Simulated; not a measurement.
All numbers below come from DFT PBE, scalar-relativistic, plane waves, PAW. Settings: cutoff 420 eV, Γ-centred meshes spaced at most about 0.3 Å⁻¹, and about 0.25 Å⁻¹ or finer for metals (2π included), Gaussian smearing. No spin polarisation.

All energies are static (0 K, no zero-point motion).

Two relaxed structures of AlBSb3P2:

1.

```
Al B Sb P
1.0
     3.39522    0.00000    0.00000
     0.00000    3.44018    0.00000
     0.00000    0.00000   13.52810
Al B Sb P
1 1 3 2
Direct
  0.00000 0.00000 0.01520
  0.50000 0.50000 0.21286
  0.00000 0.00000 0.43623
  0.50000 0.50000 0.61311
  0.00000 0.50000 0.85873
  0.00000 0.50000 0.29374
  0.50000 0.00000 0.13213
```

2.

```
Al B Sb P
1.0
     3.33920    0.00000    0.00000
     0.00000    1.72261   13.60285
     0.00000   -1.72261   13.60285
Al B Sb P
1 1 3 2
Direct
  0.50000 0.11619 0.11619
  0.00000 0.71506 0.71506
  0.50000 0.32583 0.32583
  0.50000 0.92653 0.92653
  0.50000 0.53807 0.53807
  0.50000 0.75534 0.75534
  0.00000 0.17505 0.17505
```

Question: Which form is favoured at zero pressure, and by what margin per atom?

Answer: Cell 2 is lower, by 35 meV/atom. Cell 1 has space group Pmm2 (No. 25), 22.6 Å³/atom and no gap on its mesh; cell 2 has space group Amm2 (No. 38), 22.4 Å³/atom and no gap. Counting Al, B or Sb atoms around P (for each partner element, those within 1.25 times its shortest distance or 1.15 times the sum of covalent radii, where it is the nearest in units of that sum or under 1.3), cell 1 and cell 2 both have P 4. Even the lower one lies +0.05 eV/atom against the reference forms of the elements (uncorrected), so neither is stable at this level. Origin: cell 1, invented; cell 2, invented, then shaken at random and relaxed again.

No dispersion correction is applied, so the spacing and binding between layers, chains or molecules are poorly described (Pmm2), and this can change margins and order among such cells. Spin–orbit coupling, which can matter for Sb, is left out. In Pmm2, Amm2 an odd number of electrons in the primitive cell allows no gap without spin; a larger cell or a magnetic state could open one. Cells relaxed within their symmetry can be saddle points.
